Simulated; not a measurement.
Levels of theory for Rb2S (antifluorite)

All numbers come from a plane-wave code. The values are computed, non-magnetic, and not measurements.

The cell is Rb2S (antifluorite); cell and atoms were relaxed with r2SCAN. It is cubic, Fm-3m (No. 225); a = 7.769 Å in the conventional setting, 39.08 Å³ an atom. S is surrounded by 8 Rb at 3.36 Å; Rb is surrounded by 4 S at 3.36 Å.

```xyz
3
Lattice="0.0000 3.8845 3.8845 3.8845 0.0000 3.8845 3.8845 3.8845 0.0000" Properties=species:S:1:pos:R:3 pbc="T T T"
S     0.0000    0.0000    0.0000
Rb    1.9422    1.9422    1.9422
Rb    5.8267    5.8267    5.8267
```

Relaxed lattice by functional, symmetry kept:

| functional | k mesh | a (Å) | volume (Å³/atom) |
| --- | --- | --- | --- |
| PBE | 6×6×6 | 7.835 | 40.07 |
| r2SCAN | 6×6×6 | 7.769 | 39.08 |
| PBEsol | 6×6×6 | 7.674 | 37.66 |
| LDA | 6×6×6 | 7.527 | 35.54 |
| HSE06 | 4×4×4 | 7.776 | 39.18 |

Gaps on the r2SCAN cell, each the least over its mesh and the special points:

| level | k mesh | gap (eV) | kind | edges | least direct gap (eV) | rough cost |
| --- | --- | --- | --- | --- | --- | --- |
| LDA | 6×6×6 | 1.72 | indirect | X → Γ | 2.11 | 2.8 core-seconds |
| PBE | 6×6×6 | 2.02 | indirect | X → Γ | 2.39 | 5 core-seconds |
| PBE+SOC | 6×6×6 | 2.01 | indirect | X → Γ | 2.36 | 19 core-seconds |
| r2SCAN | 6×6×6 | 2.36 | indirect | X → Γ | 2.73 | 9 core-seconds |
| r2SCANh | 4×4×4 | 2.91 | indirect | X → Γ | 3.29 | 2 core-minutes |
| HSE06 | 4×4×4 | 2.92 | indirect | X → Γ | 3.30 | 110 core-seconds |
| HSE06+SOC | 4×4×4 | 2.91 | indirect | X → Γ | 3.27 | 6 core-minutes |
| DDH-PBE0 | 4×4×4 | 4.04 | indirect | X → Γ | 4.42 | 110 core-seconds |
| PBE0 | 4×4×4 | 3.62 | indirect | X → Γ | 4.00 | 110 core-seconds |
| Hartree-Fock | 4×4×4 | 8.45 | indirect | X → Γ | 8.87 | 90 core-seconds |
| G0W0@PBE (349 empty bands, 120 eV, 4×4×4) | 4×4×4 | 3.39 | – | X → Γ (mesh) | – | 2.7 core-minutes |
| G0W0@PBE (868 empty bands, 220 eV, 4×4×4) | 4×4×4 | 3.49 | – | X → Γ (mesh) | – | 25 core-minutes |

PBE: smearing of 0.02 eV; the others have fixed occupations.
Wave cutoffs: 420 eV, 500 eV (r2SCAN, r2SCANh).
The G0W0 gap is PBE's gap over the path plus the quasiparticle shift read on the mesh. The G0W0 figures hold for the stated bands, cutoff and mesh and aren't extrapolated.
Costs come from shared machines and give only the order; PBE's includes the band path. The runs had 2 threads of Intel(R) Xeon(R) Platinum 8375C CPU @ 2.90GHz (Ice Lake), with other jobs on the host.

With HSE06 the valence top lies at X and the conduction bottom at Γ, 2.92 eV higher; the smallest vertical gap, at Γ, is 3.30 eV. Spin-orbit coupling changes the PBE gap by 0.00 eV, to 2.01 eV; at Γ the threefold valence level splits into a fourfold and a twofold level 0.070 eV apart, the fourfold one on top. Spin-orbit coupling changes the HSE06 gap by -0.01 eV, to 2.91 eV; at Γ the threefold valence level splits into a fourfold and a twofold level 0.081 eV apart, the fourfold one on top.

Set against the finite-basis gap of 3.49 eV from G0W0@PBE (868 empty bands, 220 eV, 4×4×4), the closest functional is PBE0, which differs by +0.13 eV, at about 13 times r2SCAN's cost; G0W0 itself took about 180 times r2SCAN's cost. The others: DDH-PBE0 +0.55, HSE06 -0.57, r2SCANh -0.58, r2SCAN -1.13, PBE -1.47, LDA -1.77, Hartree-Fock +4.96 eV. The yardstick's own error is a tenth of an eV or more. r2SCAN covers 38 % of the step from PBE to HSE06, while HSE06 needs about 13 times r2SCAN's cost (on a coarser mesh). Spin-orbit coupling moves the least or the direct gap by up to 0.03 eV, so it can be left out where a tenth of an eV counts. Among these functionals the gap stays indirect.

On the PBEsol cell (a = 7.674 Å), with PBEsol: The zone-centre optical frequencies run from 82 to 145 cm⁻¹, none imaginary (the rest of the zone wasn't tested). With the long-range field the highest mode reaches 202 cm⁻¹. The clamped-ion dielectric constant comes out as 3.27 in all directions. With the ions relaxed, ε⁰ is 6.3 in all directions. Born charges, averaged over directions: S -1.99, Rb +1.00 e.

Only the levels marked +SOC include spin-orbit coupling.

The meshes of the hybrids are coarse, so their gaps aren't converged to the digits shown.
